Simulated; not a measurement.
YScO3 on the sites of the B-type structure (relaxed group Cm), relaxed with r2SCAN. It is monoclinic, Cm (No. 8); conventional cell a = 13.701 Å, b = 3.337 Å, c = 8.268 Å, β = 100.4°, 12.40 Å³ an atom. Y is surrounded by 7 O at 2.21–2.43 Å; Y is surrounded by 7 O at 2.22–2.54 Å; Y is surrounded by 6 O at 2.17–2.35 Å; Sc is surrounded by 7 O at 2.06–2.72 Å; Sc is surrounded by 7 O at 2.09–2.69 Å; Sc is surrounded by 6 O at 2.07–2.31 Å; O is surrounded by 3 Sc at 2.09–2.35 Å and 2 Y at 2.37 Å; O is surrounded by 4 Sc at 2.08–2.14 Å (further sites aren't listed).

```
CELL_PARAMETERS angstrom
6.85054 -1.66861 0.00191
6.85054 1.66861 0.00191
-1.48993 0.00000 8.13310
ATOMIC_POSITIONS crystal
Y 0.36799 0.36799 0.52039
Y 0.63731 0.63731 0.48532
Y 0.96333 0.96333 0.18028
Sc 0.30084 0.30084 0.86251
Sc 0.69096 0.69096 0.13018
Sc 0.02898 0.02898 0.82169
O 0.87665 0.87665 0.72665
O 0.16976 0.16976 0.96614
O 0.21597 0.21597 0.62980
O 0.53585 0.53585 0.67619
O 0.47575 0.47575 0.35140
O 0.49695 0.49695 0.99766
O 0.81603 0.81603 0.01809
O 0.79399 0.79399 0.36028
O 0.12963 0.12963 0.27341
```

The questions ask for values computed with an electronic-structure code on this geometry. No spin polarisation and no zero-point or thermal motion; the cell was built from a prototype and may be hypothetical.

Question: Is there a gap with PBE, and of what kind?

Answer: The PBE gap is indirect, 3.69 eV (Γ to Y₂), below the direct gap of 3.95 eV at C₂–Y₂ (0.90 of the way from C₂).

Question: How does the gap change from PBE to HSE06 (4×4×2)?

Answer: With HSE06 the valence top lies at Γ and the conduction bottom at Y₂, 5.29 eV higher; the smallest vertical gap, at C₂–Y₂ (0.90 of the way from C₂), is 5.58 eV. The gap differs by +1.60 eV from PBE's.

Question: Estimate the gap with PBE0 on 4×4×2.

Answer: The PBE0 gap is indirect, 6.04 eV (Γ to Y₂), below the direct gap of 6.34 eV at C₂–Y₂ (0.90 of the way from C₂). The gap differs by +2.35 eV from PBE's.

Question: What are ε∞ and the Born charges with r2SCAN?

Answer: The electronic dielectric tensor ε∞ is a tensor with principal values 4.18, 4.37, 4.45. Born charges, averaged over directions: Y +3.74 to +3.82, Sc +3.70 to +3.83, O -2.55 to -2.48 e. The program notes that the ground state's band table doesn't vouch for all the bands that the response reads.

The meshes of the hybrids are coarse, so their gaps aren't converged to the digits shown.

Timing: 6 timed runs behind this (inputs of 15 atoms) took 9.1 s to 3 min of wall time each (median 82 s), on one NVIDIA H100 GPU, with 2 threads of AMD EPYC 7R13 (Zen 3). For example: PBE band structure, 9.1 s; r2SCAN relaxation, 55 s; PBE relaxation, 70 s; HSE06 single point, 93 s; PBE0 single point, 1.8 min. The times give a sense of scale, and aren't a controlled comparison. The hosts were shared with other jobs. The program was a development build.
